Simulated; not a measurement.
## Ti, bcc: geometry optimisation

Method: DFT, PBEsol, plane waves (420 eV) with PAW, scalar-relativistic. The PAW files were generated under PBE, with cores re-solved for the functional.

k-point mesh 13×13×13, Fermi-Dirac smearing 0.1 eV, no spin polarisation. Cell and atoms relax.

Starting structure:

```xyz
1
Lattice="-1.6404 1.6404 1.6404 1.6404 -1.6404 1.6404 1.6404 1.6404 -1.6404" Properties=species:S:1:pos:R:3 pbc="T T T"
Ti    0.0000    0.0000    0.0000
```

The pressure at the start is -6.2 GPa. By how much does the volume change?

From 17.66 to 16.60 Å³ per atom, -6.0 %. The final cell has a = 3.214 Å.

How much energy does the relaxation gain?

21.5 meV per atom.

Run time: the PBEsol relaxation behind this took 2.5 s of wall time on 2 threads of Arm Neoverse V1. The host was shared, so the time is rough. The program was a development build.
